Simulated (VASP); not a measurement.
Here is a VASP 6.6.1 calculation.

Contents of INCAR:

```
ALGO     = Fast           # electronic algorithm
EDIFF    = 1E-6           # SCF threshold, eV
ENCUT    = 520            # plane-wave cutoff, eV
GGA      = PE             # functional
ISIF     = 2              # what is computed and relaxed
ISMEAR   = 0              # smearing method
ISPIN    = 2              # spin polarisation
LASPH    = True           # aspherical terms in the spheres
LCHARG   = False          # write CHGCAR
LDAU     = True           # DFT+U
LDAUJ    = 0 0          
LDAUL    = 2 -1           # shell
LDAUPRINT= 1            
LDAUTYPE = 2            
LDAUU    = 7 0            # U, eV
LMAXMIX  = 4              # l up to which the mixer works
LORBIT   = 11             # projections on sites
LREAL    = False          # projectors in reciprocal space
LWAVE    = False          # write WAVECAR
MAGMOM   = 0.45 0         # initial moments
NBANDS   = 19             # bands
NELM     = 100            # most SCF steps
PREC     = Accurate       # precision mode
SIGMA    = 0.05           # smearing width, eV
```

Contents of KPOINTS:

```
k-points
0
Gamma
  6 6 5
```

POSCAR

```
TePt
1.0
    3.9548758500      0.0000000000      0.0000000000
   -1.9774379300      3.4250229600      0.0000000000
    0.0000000000      0.0000000000      3.8597628900
Pt Te
1 1
Direct
    0.0000000000      0.0000000000      0.0000000000
    0.6666666667      0.3333333333      0.5000000000
```

Potentials or basis: VASP PAW PBE potentials, release 64 (Pt, Te).

Run with:

```sh
$ cat potpaw_PBE.64/Pt/POTCAR potpaw_PBE.64/Te/POTCAR > POTCAR
$ mpirun -np 1 vasp_std > vasp.out
```

Estimate the pressure.

-13.5 GPa.

What does it give for the net moment?

0.04 μB per cell.

What does it give for the band gap on the k mesh?

None (metal or under the smearing width).

Eigenvalues of the final occupation matrices:
| site | spin | trace | eigenvalues |
| --- | --- | --- | --- |
| site 1 d | 1 | 4.50 | 0.84 0.84 0.93 0.93 0.96 |
| site 1 d | 2 | 4.48 | 0.83 0.83 0.93 0.93 0.96 |

Caveat: the U is typed as a test and isn't derived for this compound. Spin-orbit coupling is left out, which matters for the levels of Pt, Te.

Run time: the PBE+U single point behind this (2 atoms in its input) took 41 s on one MPI rank of Intel Xeon Platinum 8488C (Sapphire Rapids). The host was shared with other jobs.
